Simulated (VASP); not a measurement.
# C: relaxation of the cell, by functional

C, P6_3/mmc (no. 194), 4 atoms in the cell.

| Functional | Volume (A^3) | Pressure left (GPa) | Ionic steps | SCF steps in all | Time (s) |
|---|---|---|---|---|---|
| BLOC | 43.302 | -0.07 | 13 | 357 | 1380 |
| B86b-PBE | 41.804 | -0.06 | 10 | 106 | 95 |

Limits: row 1: the layers (or molecules) are held by dispersion, which BLOC lacks or has only in part, so their distance isn't the crystal's; row 2: the layers (or molecules) are held by dispersion, which B86b-PBE lacks or has only in part, so their distance isn't the crystal's.

## Input of the first row

INCAR:
```
SYSTEM = C
PREC = Accurate
ENCUT = 600
EDIFF = 1E-7
ISMEAR = 0
SIGMA = 0.02
LREAL = .False.
LASPH = .True.
ALGO = Normal
NELM = 100
ISIF = 3
LWAVE = .False.
LCHARG = .False.
IBRION = 2
NSW = 40
EDIFFG = -0.01
GGA_COMPAT = .False.
METAGGA = LIBXC
LMIXTAU = .True.
LIBXC1 = MGGA_X_BLOC
LIBXC2 = MGGA_C_TPSSLOC
```

KPOINTS:
```
k-points
0
Gamma
  10 10 4
```

POSCAR:
```
C
1.0
    2.4610000000      0.0000000000      0.0000000000
   -1.2305000000      2.1312885187      0.0000000000
    0.0000000000      0.0000000000      6.7080000000
C
4
Direct
    0.0000000000      0.0000000000      0.2500000000
    0.0000000000      0.0000000000      0.7500000000
    0.3333333333      0.6666666667      0.2500000000
    0.6666666667      0.3333333333      0.7500000000
```

Commands:
```
cat potpaw_PBE.64/C/POTCAR > POTCAR
mpirun -np 1 vasp_std > vasp.out
```

Changes of the last row against the first:
```
- METAGGA = LIBXC
- LMIXTAU = True
- LIBXC1 = MGGA_X_BLOC
- LIBXC2 = MGGA_C_TPSSLOC
+ GGA = LIBXC
+ LIBXC1 = GGA_X_B86_MGC
+ LIBXC2 = GGA_C_PBE
```

VASP 6.6.1 took 1380 s on 1 core (AMD EPYC 9R45 (Zen 5)), a shared host.
